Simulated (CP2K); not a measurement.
Runs of CP2K 2026.2 on TaN. Symmetry: F-43m, No. 216, cubic system. Conventional cell: a = 4.982 Å, b = 4.982 Å, c = 4.982 Å, α = 90.00°, β = 90.00°, γ = 90.00°. Ta (site symmetry -43m) is surrounded by 4 N at 2.16 Å. N (site symmetry -43m) has 4 Ta at 2.16 Å as nearest neighbours. The cell comes from a database or a generator and needn't be the stable form of this composition.

```tsv
task	level	points a segment of the path (NPOINTS)	bands added on the path	gap on the mesh (eV)	pressure (GPa)
band structure	TASK	6	4	none	-26.0
single point	WC	-	-	none	-31.1
single point	PBE	-	-	none	(a)
band structure	LDA	6	4	none	-33.7
single point	BLYP	-	-	none	-21.0
band structure	PBEsol	6	4	none	-31.6
single point	OLYP	-	-	none	-29.7
```

Alike in all rows: potentials or basis POTENTIAL_UZH Ta GTH-PBE-q13, N GTH-PBE-q5; TZVP-MOLOPT-PBE-GTH basis; no spin polarisation; cell as given; k mesh 9 × 9 × 9; smearing fermi-dirac 0.05 eV.

**Question.** Estimate the missing entries.

**Answer.** (a) -27.3.

Caveats: the basis of atomic orbitals isn't converged, which shifts pressures, moduli and gaps; the potentials were made for another functional, which shifts forces and pressure (some runs); the pressure on the cell as given is tens of GPa (some runs); spin-orbit coupling is left out, which moves the levels of the heavy elements (some runs).

A k mesh can miss the band edges, and the runs leave out spin-orbit coupling on Ta.

A gap of «none» marks a metal or a gap under the smearing width.

Wall time of the runs with 2 atoms in the input: LDA band structure, 69 s; PBEsol band structure, 73 s; WC single point, 81 s; PBE single point, 81 s; OLYP single point, 88 s; BLYP single point, 92 s; TASK band structure, 3.4 min. They ran on one thread of Arm Neoverse V1. Launch command of the longest: `OMP_NUM_THREADS=1 cp2k.psmp -i tan_bands.inp -o tan_bands.out`. Each time covers all that its run computed. The hosts were shared, so the times are rough.
